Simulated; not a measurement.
## SnGe3O4 (litharge sites, Pmm2) by several functionals

All numbers come from a PAW code. The calculation is non-magnetic, and the structure need not be a phase that has been made.

Structure: SnGe3O4 on the sites of the litharge structure (relaxed group Pmm2), at its r2SCAN+rVV10 minimum. The symmetry is Pmm2 (No. 25, orthorhombic); conventional cell a = 3.962 Å, b = 6.526 Å, c = 4.584 Å, 14.82 Å³ an atom. Ge is surrounded by 4 O at 1.99–2.15 Å; Ge is surrounded by 4 O at 1.94–2.15 Å; O is surrounded by 4 Ge at 1.99–2.15 Å; O is surrounded by 3 Ge at 1.94–2.15 Å and 1 Sn at 2.19 Å; Sn is surrounded by 4 O at 2.19–2.26 Å; O is surrounded by 2 Ge at 2.00 Å and 2 Sn at 2.26 Å.

```cif
data_structure
_symmetry_space_group_name_H-M 'Pmm2'
_symmetry_Int_Tables_number 25
_cell_length_a 3.9618
_cell_length_b 6.5265
_cell_length_c 4.5840
_cell_angle_alpha 90.000
_cell_angle_beta 90.000
_cell_angle_gamma 90.000
_cell_volume 118.52
loop_
_atom_site_label
_atom_site_type_symbol
_atom_site_symmetry_multiplicity
_atom_site_Wyckoff_symbol
_atom_site_fract_x
_atom_site_fract_y
_atom_site_fract_z
_atom_site_occupancy
Ge1 Ge 2 h 0.50000 0.75414 0.77599 1
Ge2 Ge 1 a 0.00000 0.00000 0.21443 1
O1 O 1 c 0.50000 0.00000 0.03265 1
O2 O 2 g 0.00000 0.76196 0.96075 1
Sn1 Sn 1 b 0.00000 0.50000 0.25951 1
O3 O 1 d 0.50000 0.50000 0.01994 1
```

On this one geometry the levels give:
```csv
level,k mesh,gap (eV),kind,edges,least direct gap (eV)
PBE,6×4×6,0.47,indirect,Y–Γ (0.10) → X,2.01
PBE+SOC,6×4×6,0.46,indirect,Y–Γ (0.13) → X,2.00
r2SCAN,6×4×6,0.70,indirect,Y–Γ (0.13) → X,2.34
HSE06,4×2×4,1.04,indirect,Y–Γ (0.13) → X,2.77
PBE0,4×2×4,1.71,indirect,Y → X,3.45
```
PBE, PBE+SOC: smearing of 0.02 eV; the others have fixed occupations.
Wave cutoffs: 420 eV, 500 eV (r2SCAN).
Points off the special ones are mesh points or PBE's searched band edges, reused at the other levels.

The HSE06 gap is indirect, 1.04 eV (Y–Γ (0.13 of the way from Y) to X), below the direct gap of 2.77 eV at X. Spin-orbit coupling changes the PBE gap by -0.01 eV, to 0.46 eV.

r2SCAN covers 40 % of the step from PBE to HSE06. Spin-orbit coupling moves the least or the direct gap by up to 0.01 eV, so it can be left out where a tenth of an eV counts. All these functionals give a gap of the same kind, indirect.

Only the levels marked +SOC include spin-orbit coupling.

The meshes of the hybrids are coarse, so their gaps aren't converged to the digits shown.

Time and hardware: 7 timed runs behind this (inputs of 8 atoms) took 15 s to 3.6 min of wall time each (median 44 s), on 2 threads of AMD EPYC 7R13 (Zen 3), plus one NVIDIA H100 GPU for 3 of the runs. Of these: PBE band structure, 22 s on 2 threads; r2SCAN single point, 26 s on 2 threads; HSE06 single point, 44 s on one NVIDIA H100 GPU, with 2 threads; PBE0 single point, 50 s on one NVIDIA H100 GPU, with 2 threads; r2SCAN+rVV10 relaxation, 3.6 min on 2 threads. Launch command of the longest: `dft run input.yaml --threads 2 --pin off --max-ram 29491MiB --backend cpu --events-out ev --progress --plain --runs-dir out`. The times give a sense of scale, and aren't a controlled comparison. The hosts were shared with other jobs. The program was a development build.
